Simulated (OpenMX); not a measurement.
GaF:

```xyz
2
Lattice="0.0000 2.5770 2.5770 2.5770 0.0000 2.5770 2.5770 2.5770 0.0000" Properties=species:S:1:pos:R:3 pbc="T T T"
Ga    1.2885    1.2885    1.2885
F     0.0000    0.0000    0.0000
```

The cell was built by a generator and needn't be a form met in nature.

Base run:

* Program: OpenMX 3.8.5
* Functional: PBE
* Potentials or basis: OpenMX 2013 PBE set, Ga7.0-s3p2d2, F6.0-s2p2d1, grid cutoff 500 Ry
* k mesh: 7 × 7 × 7
* Occupations: fermi-dirac, width 0.05 eV
* Spin: no spin polarisation

Its results: band gap on the k mesh 1.18 eV, direct; pressure 16.4 GPa.

**Question.** The run is repeated on the same cell with these changes: dispersion from none to D4. What comes out?

**Answer.** Band gap on the k mesh 1.18 eV, direct; pressure 14.6 GPa.

Dispersion adds attraction, which lowers the pressure at fixed volume and, as a term added to the energy, leaves the levels alone.

Caveats: an odd mesh through Γ misses points on the zone boundary, where band edges often lie; the basis of atomic orbitals isn't converged, which shifts pressures, moduli and gaps.

Wall-clock times with 2 atoms in the input: PBE single point, 54 s; PBE+D4 single point, 57 s. They ran on one thread of AMD EPYC 9R45 (Zen 5). Each time covers all that its run computed. The hosts were shared, so the times are rough.
